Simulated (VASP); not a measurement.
GeSe2:

```
Ge Se
1.0
     3.65477    0.00000    0.00000
    -1.82738    3.16512    0.00000
     0.00000    0.00000    5.98035
Ge Se
1 2
Cartesian
  0.0000 0.0000 0.0000
  1.8274 1.0550 4.5023
  0.0000 2.1101 1.4780
```

The cell was built by a generator and needn't be a form met in nature.

| Quantity | Value |
| --- | --- |
| Program | VASP 6.6.1 |
| Task | relaxation of cell and atoms |
| Functional | PBE |
| Potentials or basis | VASP PAW PBE potentials, release 64 (Ge_d, Se) |
| Cutoff | 520 eV |
| k mesh | 5 × 5 × 3 |
| Occupations | gaussian, width 0.15 eV |
| Spin | no spin polarisation |

At the start: pressure 2.2 GPa; volume 23.06 Å³/atom.

How do energy, volume and symmetry change on relaxing?

Over 11 steps the energy falls by 8.3 meV/atom and the volume is 23.62 Å³/atom (+2.4 %); space group P-3m1 (No. 164, to 0.05 Å).

The path:
```
step  energy change (eV)  largest force (eV/Å)  pressure (GPa)  volume (Å³)
   1              0.0000                0.2905            2.16        69.18
   2             -0.0113                0.1969           -1.60        72.34
   3             -0.0165                0.0233           -0.59        71.13
   4             -0.0163                0.0068            0.43        70.94
   5             -0.0164                0.0179           -0.48        71.07
   6             -0.0164                0.0006            0.21        71.00
   7             -0.0200                0.0493           -0.08        71.05
   8             -0.0242                0.1549           -0.24        71.15
   9             -0.0243                0.1167           -0.20        71.13
  10             -0.0249                0.0475            1.22        70.74
  11             -0.0250                0.0687            0.21        70.87
```

Final structure:
```xyz
3
Lattice="3.6353 0.0000 0.0000 -1.8176 3.1483 0.0000 0.0000 0.0000 6.1925" Properties=species:S:1:pos:R:3 pbc="T T T"
Ge    0.0000    0.0000    0.0000
Se    1.8176    1.0494    4.6627
Se    0.0000    2.0988    1.5298
```

Caveat: the k mesh is coarse (spacing up to 0.40 Å⁻¹), so the values aren't converged; this functional lacks dispersion, which binds the layers, so the pressure and a relaxed spacing across them are unreliable.

Time and hardware: the PBE cell relaxation behind this (3 atoms in its input) took 24 s of wall time on one MPI rank of Intel Xeon 6975P-C (Granite Rapids). Command: `mpirun -np 1 vasp_std > vasp.out`. The host was shared with other jobs, which can slow a run.
